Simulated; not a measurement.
## F started on an O site in cubic perovskite BaZrO3, 40 atoms, charge +1

All numbers come from an electronic-structure code (PAW, plane waves, no spin–orbit coupling) at the single k point (¼, ¼, ¼) without its symmetry partners. The atoms were relaxed with PBEsol in a fixed cell; other functionals are single points on those atoms unless said otherwise. The valence top and gap of the host come from its small cell on a dense mesh, with the band extrema sought between the mesh points, lined up by the mean potential, PBEsol gap 3.17 eV, HSE06 gap 4.74 eV. The charge correction uses an assumed dielectric constant of 40.

Cell: a = 8.362 Å, b = 8.362 Å, c = 8.362 Å, α = 90.00°, β = 90.00°, γ = 90.00°.

Nearest atoms after relaxation, from the placed atom (for vacancies from the middle of the vacant sites): Zr at 2.20 Å, Zr at 2.20 Å, Ba at 2.80 Å, O at 2.91 Å, O at 2.91 Å, O at 2.91 Å, O at 2.91 Å, O at 2.93 Å.

Chemical potentials μ are those of reference phases of the elements at zero temperature by the same functional (the usual solids, diamond for C, grey Sn, and the molecules H2, N2, O2, F2, Cl2, Br2 and S8).

```csv
functional,E(defect) − E(host) − Σ nμ + q·E_VBM (eV),monopole (eV),alignment (eV),formation energy at E_F = VBM (eV),moment (μB),"wall time, shared host"
PBEsol,-2.77,0.06,-0.11,-2.82,0 (no spin),40 s on NVIDIA H100 (relaxation)
HSE06,-3.86,0.06,-0.10,-3.90,0 (no spin),48 s on NVIDIA H100
```

(1) How does the monopole term follow by hand for this cubic cell?

HSE06 one-electron levels near the gap (the ten most localised at most), from the host's valence top, not corrected for the charge's images:

| level (eV) | spin | filling | atoms sharing it | element of the atom with most weight |
| --- | --- | --- | --- | --- |
| -0.18 | both | 2.00 | 23.4 | spread |
| -0.17 | both | 2.00 | 15.9 | spread |
| -0.12 | both | 2.00 | 21.1 | spread |
| -0.10 | both | 2.00 | 17.6 | spread |

All elements are taken at their own reference at once; growth conditions shift these energies, within the limits that competing phases set.

The ideal cubic host may itself distort, and that gain is in these energies.

One k point and a cell of this size can leave errors of several tenths of an eV in such numbers.

Answers

(1) q²·α·e²/(4πε₀)/(2εL) with the Madelung constant α = 2.837 and e²/4πε₀ = 14.40 eV·Å: 1 × 2.837 × 14.40 / (2 × 40 × 8.362) = 0.06 eV.
